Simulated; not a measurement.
All numbers below come from DFT PBE, scalar-relativistic, plane waves, PAW. Settings: cutoff 420 eV, Γ-centred meshes spaced at most about 0.3 Å⁻¹, and about 0.25 Å⁻¹ or finer for metals (2π included), Gaussian smearing. No spin polarisation.

Temperature and zero-point effects are left out.

Two relaxed structures of Y₅F:

1.

```
Y F
1.0
     3.66725    0.00000    0.00000
    -0.01208    6.11082    0.00000
    -0.06553   -0.63368   30.50284
Y F
20 4
Cartesian
  0.8445 2.9445 23.2012
  2.6857 -0.1694 23.3970
  0.8519 0.8449 26.1507
  2.6794 3.8734 26.1471
  0.8544 0.7000 20.6452
  2.6766 3.7561 19.9700
  2.7442 2.5621 1.4530
  0.9042 5.6234 1.4622
  0.8454 2.9150 29.0498
  2.6854 -0.1462 29.0407
  0.8360 3.5854 16.8848
  2.6953 0.3476 17.7255
  2.7537 1.8917 13.6181
  0.8943 5.1296 12.7774
  2.7352 4.7771 9.8576
  0.9130 1.7210 10.5328
  2.7451 2.5326 7.3016
  0.9040 5.6465 7.1059
  2.7377 4.6322 4.3522
  0.9103 1.6037 4.3558
  0.8596 3.5027 14.5429
  2.7218 5.7795 14.0851
  2.7300 1.9744 15.9600
  0.8678 -0.3023 16.4177
```

2.

```
Y F
1.0
    -4.02741    4.02741    2.53105
     4.02741   -4.02741    2.53105
     4.02741    4.02741   -2.53105
Y F
5 1
Direct
  0.00000 0.00000 0.00000
  0.59910 0.19906 0.79816
  0.19906 0.40090 0.59996
  0.40090 0.80094 0.20184
  0.80094 0.59910 0.40004
  0.50000 0.50000 0.00000
```

Question: Which form is favoured at zero pressure, and by what margin per atom?

Answer: Cell 1 is lower, by 74 meV/atom. Cell 1 has space group P-1 (No. 2), 28.5 Å³/atom and no gap on its mesh; cell 2 has space group I4/m (No. 87), 27.4 Å³/atom and no gap. Counting Y atoms around F (those within 1.25 times the shortest such distance or 1.15 times the sum of covalent radii, 1.27 where that leaves under three; a slash parts the counts of unlike sites), cell 1 has F 3/4 and cell 2 has F 6. The lower one is the more open, so pressure narrows the difference. In cell 1, around Y on its first site lie 12 Y at 3.40–3.80 Å; Y on its second site has 11 Y at 3.42–3.67 Å and 1 Y at 4.06 Å; F on its first site has 2 Y at 2.34–2.40 Å, 2 Y at 2.57–2.65 Å, 5 F at 2.75–2.98 Å, 2 F at 3.67 Å, 3 F at 4.24–4.29 Å and 5 Y at 4.33–4.41 Å; 9 more sites not described. In cell 2, around Y on a site of symmetry 4/m lie 2 F at 2.53 Å and 12 Y at 3.59–3.61 Å; Y on a site of symmetry m is surrounded by 1 F at 2.55 Å and 12 Y at 3.58–3.61 Å; around F lie 6 Y at 2.53–2.55 Å. Origin: cell 1, invented, then shaken at random and relaxed again; cell 2, invented.

Cells relaxed within their symmetry can be saddle points.
